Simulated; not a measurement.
Level of theory: DFT PBE, scalar-relativistic, plane waves, PAW. Settings: cutoff 420 eV, Γ-centred meshes spaced at most about 0.3 Å⁻¹, and about 0.25 Å⁻¹ or finer for metals (2π included), Gaussian smearing. Spin is collinear in cells that carry moments; the others ran without spin or lost their moments.

Each guess is relaxed in cell and atoms at zero pressure, on a coarse mesh first where it starts far from rest and then on a converged one. The steps can't lower the symmetry of the start, but it can rise. Energies are static (0 K, no zero-point motion).

Two unrelaxed guesses for Ga5N:

A.

```xyz
6
Lattice="0.0000 3.6891 3.6891 3.6891 0.0000 3.6891 3.6891 3.6891 0.0000" Properties=species:S:1:pos:R:3 pbc="T T T"
Ga    1.8445    1.8445    1.8445
Ga    4.6113    2.7668    2.7668
Ga    4.6113    4.6113    4.6113
Ga    2.7668    4.6113    2.7668
Ga    2.7668    2.7668    4.6113
N     0.0000    0.0000    0.0000
```

B.

```xyz
6
Lattice="5.0266 0.0000 0.0000 -2.5133 4.3531 0.0000 0.0000 0.0000 4.6975" Properties=species:S:1:pos:R:3 pbc="T T T"
Ga    1.6708    2.8939    0.0000
Ga    0.0000    2.9021    2.3487
Ga   -0.8425    1.4592    0.0000
Ga    1.6850    0.0000    0.0000
Ga    2.5133    1.4510    2.3487
N     0.0000    0.0000    2.3487
```

Problem. Which guess leads to the lower structure, and by how much?

Solution. B ends lower, by 0.62 eV/atom. A: F-43m at 16.7 Å³/atom → F-43m at 18.6 Å³/atom; B: P-62m at 17.1 Å³/atom → P-62m at 17.2 Å³/atom. Counting Ga atoms around N (those within 1.25 times the shortest such distance or 1.15 times the sum of covalent radii, 1.27 where that leaves under three; the shortest distance is added where it exceeds 1.18 times the sum of covalent radii), the end of A has N 16 from 3.2 Å and the end of B has N 6. End of A. Conventional cell: a = 7.638 Å. Around Ga on a site of symmetry -43m lie 12 Ga at 3.17 Å and 4 N at 3.31 Å; Ga on a site of symmetry 3m has 6 Ga at 2.69–2.71 Å, 3 N at 3.17 Å and 3 Ga at 3.17 Å; around N lie 16 Ga at 3.17–3.31 Å (long against the sum of covalent radii). End of B. Conventional cell: a = 6.502 Å, c = 2.822 Å. Ga on a site of symmetry m2m has 2 N at 2.19 Å and 8 Ga at 2.82–2.90 Å; around Ga on a site of symmetry -6 lie 8 Ga at 2.82–2.83 Å; N is surrounded by 6 Ga at 2.19 Å and 2 N at 2.82 Å.

Ends held by symmetry can be saddle points. Neither end is the lowest form computed: that has space group P-6m2 (No. 187) and lies 52 meV/atom below the better end. Even the lowest of the cells shown lies +0.22 eV/atom against the elements. The magnetic state reached may not be the lowest. Some structure types and database cells were kept out of the candidates from the start, so a known form may be missing.
